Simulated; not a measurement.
**Two states of CoCl₂**

```yaml
crystal:
  lattice:
    - [5.80695, 0.00000, 0.00000]
    - [0.00000, 5.80695, 0.00000]
    - [0.00000, 0.00000, 3.81721]
  atoms:
    - { symbol: Co, position: [0.00000, 0.00000, 0.00000] }
    - { symbol: Co, position: [0.50000, 0.50000, 0.50000] }
    - { symbol: Cl, position: [0.30400, 0.30400, 0.00000] }
    - { symbol: Cl, position: [0.69600, 0.69600, 0.00000] }
    - { symbol: Cl, position: [0.80400, 0.19600, 0.50000] }
    - { symbol: Cl, position: [0.19600, 0.80400, 0.50000] }
```

Level: PBE, with U_eff = 5.81 eV on Co d (all-electron-ortho-atomic projectors); 420 eV; 4×4×6 Γ-centred mesh; fermi-dirac occupations (width 0.0773 eV); the program, fixed geometry.

State A: Co1 up, Co2 down (collinear spin). State B: Co1 up, Co2 up (collinear spin).

Compare the two self-consistent states.

State A is lower by 6.3 meV an atom at zero smearing.

| state | free energy (meV/atom) | largest moment in a small sphere (μB) | net moment (μB/cell) | gap on mesh (eV) | pressure (GPa) | largest force (eV/Å) |
| --- | --- | --- | --- | --- | --- | --- |
| A | 0.0 | 2.71 | 0.00 | 3.17 | -0.3 | 0.09 |
| B | 6.3 | 2.74 | 6.00 | 3.00 | -0.1 | 0.09 |

Origin: a known structure type with other elements, at an estimated volume, so it need not be a known compound. Caveats: gaps of Fe, Co and Ni magnets come out low on these datasets.

Timing: of two timed runs behind this (inputs of 6 atoms), the shorter took 63 s of wall time and the longer 83 s, on one thread (processor not recorded). The program was a development build.
